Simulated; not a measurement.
**Yb3In15Co2: frames of a relaxation, V_Co, charge +0, atoms relaxed at the host's cell**

Level of theory: PBEsol, no spin polarisation, scalar-relativistic; plane waves to 420 eV (PAW set soft_2), k-mesh 4×3×4.

Positions in Å and forces in eV/Å; free energies count from the last frame.

```
20
Lattice="-4.497 4.497 0.000 0.000 0.000 -7.390 -4.497 -8.995 0.000" Properties=species:S:1:pos:R:3:forces:R:3 pbc="T T T" step=1 dE=0.084eV
Yb   -4.497    0.000   -7.390    0.000    0.000    0.000
Yb    0.000    0.000   -7.390    0.290    0.290    0.000
Yb   -4.497   -4.497   -7.390   -0.290   -0.290    0.000
Co   -4.497   -8.995   -3.695   -0.247   -0.247    0.000
Co   -4.497   -4.497   -3.695    0.247    0.247    0.000
In   -2.249   -2.249   -7.390    0.000    0.000    0.000
In   -2.249    2.249   -7.390    0.012    0.012    0.000
In   -6.746   -2.249   -7.390   -0.012   -0.012    0.000
In   -4.497    2.249   -5.136    0.028   -0.194   -0.061
In   -4.497   -6.746   -5.136    0.000    0.000   -0.012
In   -4.497   -2.249   -5.136   -0.028    0.194   -0.061
In   -4.497    2.249   -2.254    0.028   -0.194    0.061
In   -4.497   -6.746   -2.254    0.000    0.000    0.012
In   -4.497   -2.249   -2.254   -0.028    0.194    0.061
In   -2.249   -4.497   -2.254    0.194   -0.028    0.061
In   -2.249    0.000   -2.254   -0.194    0.028    0.061
In   -6.746   -4.497   -2.254    0.000    0.000    0.012
In   -2.249   -4.497   -5.136    0.194   -0.028   -0.061
In   -2.249    0.000   -5.136   -0.194    0.028   -0.061
In   -6.746   -4.497   -5.136    0.000    0.000   -0.012
```

```
20
Lattice="-4.497 4.497 0.000 0.000 0.000 -7.390 -4.497 -8.995 0.000" Properties=species:S:1:pos:R:3:forces:R:3 pbc="T T T" step=2 dE=0.068eV
Yb   -4.497    0.000   -7.390    0.000    0.000    0.000
Yb    0.090    0.090   -7.390   -0.253   -0.253    0.000
Yb   -4.587   -4.587   -7.390    0.253    0.253    0.000
Co   -4.566   -9.063   -3.695   -0.049   -0.049    0.000
Co   -4.428   -4.428   -3.695    0.049    0.049    0.000
In   -2.249   -2.249   -7.390    0.000    0.000    0.000
In   -2.253    2.244   -7.390   -0.066   -0.066    0.000
In   -6.741   -2.244   -7.390    0.066    0.066    0.000
In   -4.499    2.181   -5.152   -0.030    0.289    0.028
In   -4.497   -6.746   -5.101    0.000    0.000   -0.162
In   -4.496   -2.181   -5.152    0.030   -0.289    0.028
In   -4.499    2.181   -2.238   -0.030    0.289   -0.028
In   -4.497   -6.746   -2.289    0.000    0.000    0.162
In   -4.496   -2.181   -2.238    0.030   -0.289   -0.028
In   -2.181   -4.496   -2.238   -0.289    0.030   -0.028
In   -2.317   -0.001   -2.238    0.289   -0.030   -0.028
In   -6.746   -4.497   -2.289    0.000    0.000    0.162
In   -2.181   -4.496   -5.152   -0.289    0.030    0.028
In   -2.317   -0.001   -5.152    0.289   -0.030    0.028
In   -6.746   -4.497   -5.101    0.000    0.000   -0.162
```

```
20
Lattice="-4.497 4.497 0.000 0.000 0.000 -7.390 -4.497 -8.995 0.000" Properties=species:S:1:pos:R:3:forces:R:3 pbc="T T T" step=4 dE=0.000eV
Yb   -4.497    0.000   -7.390    0.000    0.000    0.000
Yb    0.051    0.051   -7.390    0.002    0.002    0.000
Yb   -4.548   -4.548   -7.390   -0.002   -0.002    0.000
Co   -4.550   -9.048   -3.695   -0.021   -0.021    0.000
Co   -4.444   -4.444   -3.695    0.021    0.021    0.000
In   -2.249   -2.249   -7.390    0.000    0.000    0.000
In   -2.256    2.241   -7.390   -0.003   -0.003    0.000
In   -6.738   -2.241   -7.390    0.003    0.003    0.000
In   -4.500    2.217   -5.149    0.002    0.006    0.000
In   -4.497   -6.746   -5.122    0.000    0.000   -0.002
In   -4.495   -2.217   -5.149   -0.002   -0.006    0.000
In   -4.500    2.217   -2.241    0.002    0.006    0.000
In   -4.497   -6.746   -2.267    0.000    0.000    0.002
In   -4.495   -2.217   -2.241   -0.002   -0.006    0.000
In   -2.217   -4.495   -2.241   -0.006   -0.002    0.000
In   -2.280   -0.003   -2.241    0.006    0.002    0.000
In   -6.746   -4.497   -2.267    0.000    0.000    0.002
In   -2.217   -4.495   -5.149   -0.006   -0.002    0.000
In   -2.280   -0.003   -5.149    0.006    0.002    0.000
In   -6.746   -4.497   -5.122    0.000    0.000   -0.002
```

Caveats: 4f shell without a U, which puts 4f levels too near the Fermi level; a metal with Cr, Mn, Fe, Co or Ni was run without spin, and may be magnetic.

Wall times: PBEsol single point (21 atoms), 6.3 s; PBEsol cell relaxation (7 atoms), 13 s; PBEsol relaxation (20 atoms), 27 s. They ran on 8 threads of Intel Xeon 6975P-C (Granite Rapids). Launch command: `dft run input.yaml --threads 8 --pin off --max-ram 14336MiB --backend cpu --events-out ev --progress --plain --runs-dir out`. Each time covers all that its run computed. The machines were shared, so the times are rough. The program was a development build.
